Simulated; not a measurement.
Computed with an electronic-structure code, DFT PBE, scalar-relativistic, plane waves, PAW. All cells share a 420 eV cutoff and Γ-centred k meshes spaced at most about 0.3 Å⁻¹ (about 0.25 or finer for metals, 2π included). No spin polarisation.

All energies are static (0 K, no zero-point motion).

Two relaxed structures of Li4Si:

A. Space group I4/m (No. 87), tetragonal, a = 5.962 Å, c = 4.292 Å. Li has 2 Li at 2.54 Å, 3 Si at 2.65–2.80 Å, 2 Li at 2.71 Å and 5 Li at 2.97–3.00 Å; Si has 12 Li at 2.65–2.80 Å.

B. Space group R3m (No. 160), trigonal, a = 5.171 Å, c = 10.425 Å. Li on a site of symmetry 3m has 1 Si at 2.51 Å, 3 Li at 2.71 Å, 6 Li at 2.88 Å and 3 Si at 3.14 Å; Li on a site of symmetry m has 2 Li at 2.48 Å, 1 Si at 2.64 Å, 3 Li at 2.69–2.71 Å, 2 Li at 2.88 Å and 2 Si at 2.88 Å; Si has 4 Li at 2.51–2.64 Å, 6 Li at 2.88 Å and 3 Li at 3.14 Å.

Question: Which form is favoured at zero pressure, and by what margin per atom?

Answer: A is lower, by 100 meV/atom. A has space group I4/m (No. 87), 15.3 Å³/atom and no gap on its mesh; B has space group R3m (No. 160), 16.1 Å³/atom and no gap. Counting Li atoms around Si (those within 1.25 times the shortest such distance or 1.15 times the sum of covalent radii; a plus sign parts nearer from farther groups), A has Si 12 and B has Si 10+3. The denser one is the lower, and pressure would at first widen the difference. Both come from invented guesses.

Cells relaxed within their symmetry can be saddle points.
